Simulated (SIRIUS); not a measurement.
# NbW (Fm-3m) in SIRIUS: notebook, part 2 of 2

SIRIUS 7.12.0. The steps go on from the part before.

## Step 4: Single point, PBE

sirius.json reads:

```json
{
  "control": {
    "processing_unit": "cpu",
    "std_evp_solver_name": "lapack",
    "gen_evp_solver_name": "lapack",
    "verbosity": 2,
    "print_forces": true,
    "ortho_rf": true,
    "use_second_variation": true,
    "rmt_max": 3.0,
    "num_bands_to_print": 24,
    "save_wf": true
  },
  "parameters": {
    "electronic_structure_method": "full_potential_lapwlo",
    "xc_functionals": ["XC_GGA_X_PBE", "XC_GGA_C_PBE"],
    "core_relativity": "dirac",
    "valence_relativity": "iora",
    "num_fv_states": 32,
    "smearing": "fermi_dirac",
    "smearing_width": 0.0036749322,
    "pw_cutoff": 20,
    "gk_cutoff": 3.62,
    "lmax_apw": 11,
    "lmax_rho": 8,
    "lmax_pot": 8,
    "num_mag_dims": 0,
    "auto_rmt": 0,
    "ngridk": [9, 9, 9],
    "shiftk": [0, 0, 0],
    "num_dft_iter": 80,
    "energy_tol": 1e-07,
    "density_tol": 1e-05,
    "use_symmetry": true
  },
  "settings": {"tol_ne": 1e-10},
  "iterative_solver": {"type": "exact"},
  "mixer": {"type": "anderson", "beta": 0.5, "max_history": 8},
  "unit_cell": {
    "lattice_vectors": [[0.0, 5.0632187948, 5.0632187948], [5.0632187948, 0.0, 5.0632187948], [5.0632187948, 5.0632187948, 0.0]],
    "atom_types": ["Nb", "W"],
    "atom_files": {"Nb": "Nb.json", "W": "W.json"},
    "atoms": {"Nb": [[0.0, 0.0, 0.0]], "W": [[0.5, 0.5, 0.5]]}
  }
}
```

Nb.json reads:

```json
{
  "name": "niobium",
  "symbol": "Nb",
  "number": 41,
  "mass": 92.90638,
  "rmin": 1e-06,
  "rmt": 2.44,
  "nrmt": 800,
  "rinf": 17.91,
  "core": "1s2s2p3s3p3d",
  "valence": [
    {"basis": [{"enu": 0.18, "dme": 0, "n": 0, "auto": 0}, {"enu": 0.18, "dme": 1, "n": 0, "auto": 0}]},
    {"l": 0, "n": 1, "basis": [{"enu": 0.28, "dme": 0, "n": 0, "auto": 0}]},
    {"l": 1, "n": 2, "basis": [{"enu": 0.28, "dme": 0, "n": 0, "auto": 0}]},
    {"l": 2, "n": 3, "basis": [{"enu": 0.28, "dme": 0, "n": 0, "auto": 0}]},
    {"l": 3, "n": 4, "basis": [{"enu": 0.28, "dme": 0, "n": 0, "auto": 0}]}
  ],
  "lo": [
    {"l": 0, "basis": [{"enu": 0.28, "dme": 0, "n": 0, "auto": 0}, {"enu": 0.28, "dme": 1, "n": 0, "auto": 0}]},
    {
      "l": 0,
      "basis": [{"enu": -1.7446, "dme": 0, "n": 4, "auto": 1}, {"enu": -1.7446, "dme": 1, "n": 4, "auto": 1}]
    },
    {
      "l": 0,
      "basis": [{"enu": -1.7446, "dme": 1, "n": 4, "auto": 1}, {"enu": 0.28, "dme": 0, "n": 0, "auto": 0}]
    },
    {"l": 0, "basis": [{"enu": 0.28, "dme": 0, "n": 0, "auto": 0}, {"enu": 2.9674, "dme": 0, "n": 0, "auto": 0}]},
    {"l": 1, "basis": [{"enu": 0.28, "dme": 0, "n": 0, "auto": 0}, {"enu": 0.28, "dme": 1, "n": 0, "auto": 0}]},
    {
      "l": 1,
      "basis": [{"enu": -0.8722, "dme": 0, "n": 4, "auto": 1}, {"enu": -0.8722, "dme": 1, "n": 4, "auto": 1}]
    },
    {
      "l": 1,
      "basis": [{"enu": -0.8722, "dme": 1, "n": 4, "auto": 1}, {"enu": 0.28, "dme": 0, "n": 0, "auto": 0}]
    },
    {"l": 1, "basis": [{"enu": 0.28, "dme": 0, "n": 0, "auto": 0}, {"enu": 3.3706, "dme": 0, "n": 0, "auto": 0}]},
    {"l": 2, "basis": [{"enu": 0.28, "dme": 0, "n": 0, "auto": 0}, {"enu": 0.28, "dme": 1, "n": 0, "auto": 0}]},
    {"l": 2, "basis": [{"enu": 0.28, "dme": 1, "n": 0, "auto": 0}, {"enu": 0.28, "dme": 2, "n": 0, "auto": 0}]},
    {"l": 2, "basis": [{"enu": 0.28, "dme": 0, "n": 0, "auto": 0}, {"enu": 2.9003, "dme": 0, "n": 0, "auto": 0}]},
    {"l": 3, "basis": [{"enu": 0.28, "dme": 0, "n": 0, "auto": 0}, {"enu": 0.28, "dme": 1, "n": 0, "auto": 0}]},
    {"l": 3, "basis": [{"enu": 0.28, "dme": 0, "n": 0, "auto": 0}, {"enu": 3.2026, "dme": 0, "n": 0, "auto": 0}]}
  ],
  "free_atom": [... radial grid and density of the free atom, the start of the SCF ...]
}
```

W.json reads:

```json
{
  "name": "tungsten",
  "symbol": "W",
  "number": 74,
  "mass": 183.84,
  "rmin": 1e-06,
  "rmt": 2.54,
  "nrmt": 800,
  "rinf": 14.93,
  "core": "1s2s2p3s3p3d4s4p4d",
  "valence": [
    {"basis": [{"enu": 0.18, "dme": 0, "n": 0, "auto": 0}, {"enu": 0.18, "dme": 1, "n": 0, "auto": 0}]},
    {"l": 0, "n": 1, "basis": [{"enu": 0.28, "dme": 0, "n": 0, "auto": 0}]},
    {"l": 1, "n": 2, "basis": [{"enu": 0.28, "dme": 0, "n": 0, "auto": 0}]},
    {"l": 2, "n": 3, "basis": [{"enu": 0.28, "dme": 0, "n": 0, "auto": 0}]},
    {"l": 3, "n": 4, "basis": [{"enu": 0.28, "dme": 0, "n": 0, "auto": 0}]},
    {"l": 4, "n": 5, "basis": [{"enu": 0.28, "dme": 0, "n": 0, "auto": 0}]}
  ],
  "lo": [
    {"l": 0, "basis": [{"enu": 0.28, "dme": 0, "n": 0, "auto": 0}, {"enu": 0.28, "dme": 1, "n": 0, "auto": 0}]},
    {
      "l": 0,
      "basis": [{"enu": -2.4475, "dme": 0, "n": 5, "auto": 1}, {"enu": -2.4475, "dme": 1, "n": 5, "auto": 1}]
    },
    {
      "l": 0,
      "basis": [{"enu": -2.4475, "dme": 1, "n": 5, "auto": 1}, {"enu": 0.28, "dme": 0, "n": 0, "auto": 0}]
    },
    {"l": 0, "basis": [{"enu": 0.28, "dme": 0, "n": 0, "auto": 0}, {"enu": 2.76, "dme": 0, "n": 0, "auto": 0}]},
    {"l": 1, "basis": [{"enu": 0.28, "dme": 0, "n": 0, "auto": 0}, {"enu": 0.28, "dme": 1, "n": 0, "auto": 0}]},
    {
      "l": 1,
      "basis": [{"enu": -1.1374, "dme": 0, "n": 5, "auto": 1}, {"enu": -1.1374, "dme": 1, "n": 5, "auto": 1}]
    },
    {
      "l": 1,
      "basis": [{"enu": -1.1374, "dme": 1, "n": 5, "auto": 1}, {"enu": 0.28, "dme": 0, "n": 0, "auto": 0}]
    },
    {"l": 1, "basis": [{"enu": 0.28, "dme": 0, "n": 0, "auto": 0}, {"enu": 3.132, "dme": 0, "n": 0, "auto": 0}]},
    {"l": 2, "basis": [{"enu": 0.28, "dme": 0, "n": 0, "auto": 0}, {"enu": 0.28, "dme": 1, "n": 0, "auto": 0}]},
    {"l": 2, "basis": [{"enu": 0.28, "dme": 1, "n": 0, "auto": 0}, {"enu": 0.28, "dme": 2, "n": 0, "auto": 0}]},
    {"l": 2, "basis": [{"enu": 0.28, "dme": 0, "n": 0, "auto": 0}, {"enu": 2.698, "dme": 0, "n": 0, "auto": 0}]},
    {"l": 3, "basis": [{"enu": 0.28, "dme": 0, "n": 0, "auto": 0}, {"enu": 0.28, "dme": 1, "n": 0, "auto": 0}]},
    {
      "l": 3,
      "basis": [{"enu": -0.7862, "dme": 0, "n": 4, "auto": 1}, {"enu": -0.7862, "dme": 1, "n": 4, "auto": 1}]
    },
    {
      "l": 3,
      "basis": [{"enu": -0.7862, "dme": 1, "n": 4, "auto": 1}, {"enu": 0.28, "dme": 0, "n": 0, "auto": 0}]
    },
    {"l": 3, "basis": [{"enu": 0.28, "dme": 0, "n": 0, "auto": 0}, {"enu": 3.876, "dme": 0, "n": 0, "auto": 0}]},
    {"l": 4, "basis": [{"enu": 0.28, "dme": 0, "n": 0, "auto": 0}, {"enu": 0.28, "dme": 1, "n": 0, "auto": 0}]},
    {"l": 4, "basis": [{"enu": 0.28, "dme": 0, "n": 0, "auto": 0}, {"enu": 3.256, "dme": 0, "n": 0, "auto": 0}]}
  ],
  "free_atom": [... radial grid and density of the free atom, the start of the SCF ...]
}
```

sirius_start.json reads:

```json
{
  "control": {
    "processing_unit": "cpu",
    "std_evp_solver_name": "lapack",
    "gen_evp_solver_name": "lapack",
    "verbosity": 1,
    "print_forces": false,
    "ortho_rf": true,
    "use_second_variation": true,
    "rmt_max": 3.0,
    "num_bands_to_print": 24,
    "save_wf": false
  },
  "parameters": {
    "electronic_structure_method": "full_potential_lapwlo",
    "xc_functionals": ["XC_LDA_X", "XC_LDA_C_PW"],
    "core_relativity": "dirac",
    "valence_relativity": "iora",
    "num_fv_states": 32,
    "smearing": "fermi_dirac",
    "smearing_width": 0.0055123983,
    "pw_cutoff": 20,
    "gk_cutoff": 2.9,
    "lmax_apw": 11,
    "lmax_rho": 8,
    "lmax_pot": 8,
    "num_mag_dims": 0,
    "auto_rmt": 0,
    "ngridk": [4, 4, 4],
    "shiftk": [0, 0, 0],
    "num_dft_iter": 30,
    "energy_tol": 0.01,
    "density_tol": 0.05,
    "use_symmetry": true
  },
  "settings": {"tol_ne": 1e-10},
  "iterative_solver": {"type": "exact"},
  "mixer": {"type": "anderson", "beta": 0.5, "max_history": 8},
  "unit_cell": {
    "lattice_vectors": [[0.0, 5.0632187948, 5.0632187948], [5.0632187948, 0.0, 5.0632187948], [5.0632187948, 5.0632187948, 0.0]],
    "atom_types": ["Nb", "W"],
    "atom_files": {"Nb": "Nb.json", "W": "W.json"},
    "atoms": {"Nb": [[0.0, 0.0, 0.0]], "W": [[0.5, 0.5, 0.5]]}
  }
}
```

The run is started by

```console
$ OMP_NUM_THREADS=1 sirius.scf --input=sirius_start.json --output=start.json
$ OMP_NUM_THREADS=1 sirius.scf --input=sirius.json --output=output.json --task=1
```

It took 1.7 min on 1 thread of Arm Neoverse V1, shared host; peak memory 0.49 GiB.

It converged, with:

```yaml
Free_energy: -543861.1039 eV
Band_gap_on_the_k_mesh: none (metal or under the smearing width)
All_electrons_inside_the_program's_atomic_spheres: Nb 38.94; W 72.17 (radii Nb 2.44, W 2.54 bohr)
```

Levels at points of the mesh, in eV from the Fermi level:
```tsv
k point	band 17	band 18	band 19	band 20	band 21	band 22	band 23	band 24	band 25	band 26
(0.00, 0.00, 0.00)	-3.42	-3.42	-3.04	-3.04	-3.04	4.99	4.99	4.99	7.49	7.62
```

The run has no spin-orbit coupling, so splittings on W are missing.

## Step 5: Overview

```csv
smearing,gap on the mesh (eV)
fermi-dirac 0.01 eV,none
fermi-dirac 0.03 eV,none
fermi-dirac 0.1 eV,none
```

Alike in all rows: task single point; level PBE; potentials or basis all-electron FP-LAPW, apw+lo standard; no spin polarisation; cell as given; k mesh 9 × 9 × 9; cutoff (eV) 178.

Every run on the cell as given and a fine mesh finds a metal.

Compare energies only between runs with the same functional and basis.
